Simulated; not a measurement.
## Two states of PdF₂

```
CELL_PARAMETERS angstrom
5.00432 0.00000 0.00000
0.00000 5.00432 0.00000
0.00000 0.00000 3.28960
ATOMIC_POSITIONS crystal
Pd 0.00000 0.00000 0.00000
Pd 0.50000 0.50000 0.50000
F 0.30400 0.30400 0.00000
F 0.69600 0.69600 0.00000
F 0.80400 0.19600 0.50000
F 0.19600 0.80400 0.50000
```

Level: r2SCAN; 500 eV; 5×5×7 Γ-centred mesh; fermi-dirac occupations (width 0.0156 eV); the program, fixed geometry.

State A: Pd1 down, Pd2 up (collinear spin). State B: Pd1 up, Pd2 up (collinear spin).

Problem. Compare the two self-consistent states.

Solution. State A is lower by 46.5 meV an atom at zero smearing.

```tsv
state	free energy (meV/atom)	largest moment in a small sphere (μB)	net moment (μB/cell)	gap on mesh (eV)	pressure (GPa)	largest force (eV/Å)
A	0.0	1.33	0.00	1.42	3.0	0.21
B	46.5	1.45	4.00	0.23	4.4	0.08
```

Origin: a known structure type with other elements, at an estimated volume, so it need not be a known compound. Caveats: an odd or shifted mesh can miss the band edges, so this level's true gap may be smaller.

Cost: of two timed runs behind this (inputs of 6 atoms), the shorter took 49 s of wall time and the longer 2.3 min, on one thread (processor not recorded). The program was a development build.
